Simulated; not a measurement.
The calculation used DFT PBE, scalar-relativistic, plane waves, PAW. Settings: cutoff 420 eV, Γ-centred meshes spaced at most about 0.3 Å⁻¹, and about 0.25 Å⁻¹ or finer for metals (2π included), Gaussian smearing. No spin polarisation in the final relaxations.

These are static total energies at zero pressure.

Compare these two cells of LaBe, each relaxed at this level.

A.

```xyz
2
Lattice="3.5974 0.0000 0.0000 0.0000 3.5974 0.0000 0.0000 0.0000 3.5974" Properties=species:S:1:pos:R:3 pbc="T T T"
La    1.7987    1.7987    1.7987
Be    0.0000    0.0000    0.0000
```

B.

```xyz
4
Lattice="5.0599 0.0000 0.0000 -2.5299 4.3820 0.0000 0.0000 0.0000 4.1356" Properties=species:S:1:pos:R:3 pbc="T T T"
La    0.0000    2.9213    1.0339
La    2.5299    1.4607    3.1017
Be    0.0000    0.0000    0.0000
Be    0.0000    0.0000    2.0678
```

**Question.** Which is lower in energy, and by how much?

**Answer.** B is lower, by 130 meV/atom. A has the caesium chloride type, space group Pm-3m (No. 221), 23.3 Å³/atom and no gap on its mesh; B has space group P6_3/mmc (No. 194), 22.9 Å³/atom and no gap. Counting all near atoms (those within 1.25 times the shortest distance at each site; a plus sign parts nearer from farther groups), A has La 8+6, Be 8+6 and B has La 6+6, Be 2. Even the lower one lies +0.11 eV/atom against the reference forms of the elements (uncorrected), so neither is stable at this level. Both come from invented guesses.

Cells relaxed within their symmetry can be saddle points.

Run times: of two of the runs behind this (PBE cell relaxation; inputs of 2 to 4 atoms), the shorter took 11 s of wall time and the longer 58 s, on one thread of Arm Neoverse V2. Launch command: `dft run input.yaml --threads 1 --pin off --max-ram 2560MiB --backend cpu --events-out ev --progress --plain --runs-dir out`. The hosts were shared, and the program was a development build.
